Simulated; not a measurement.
**Two states of EuGa2**

```
CELL_PARAMETERS angstrom
4.44015 0.08175 0.05987
-2.14928 3.80042 0.03265
0.05763 0.06956 4.19353
ATOMIC_POSITIONS crystal
Eu 0.02511 0.03376 0.98302
Ga 0.33908 0.67039 0.50838
Ga 0.62812 0.32668 0.51275
```

The numbers come from plane-wave PAW DFT: r2SCAN, with U_eff = 6.76 eV on Eu f (all-electron-ortho-atomic projectors), 500 eV, 5×5×4 (shifted by 0, 0.5, 0 steps) k points, fermi-dirac occupations (width 0.1 eV). Nothing was relaxed.

State A: Eu1 up (collinear spin). State B: no moments (no spin polarisation).

**Question.** Which state is lower, and how do they differ?

**Answer.** State A is lower by 2637.6 meV an atom at zero smearing; in free energy at this smearing B lies +2634.6 meV an atom from A.

| state | free energy (meV/atom) | largest moment in a small sphere (μB) | net moment (μB/cell) | gap on mesh (eV) | pressure (GPa) | largest force (eV/Å) |
| --- | --- | --- | --- | --- | --- | --- |
| A | 0.0 | 6.94 | 7.31 | metal | 1.7 | 1.39 |
| B | 2634.6 | 0.00 | 0.00 | metal | -6.3 | 1.36 |

Origin: a cell with some sites substituted, so it need not be a known compound. Caveats: the k mesh is coarse if the cell is a metal; the stability of the state was not judged; open f shell without moments.

Cost: of two timed runs behind this (inputs of 3 atoms), the shorter needed 59 s of wall time and the longer 2.5 min, on one thread (processor not recorded). The program was a development build.
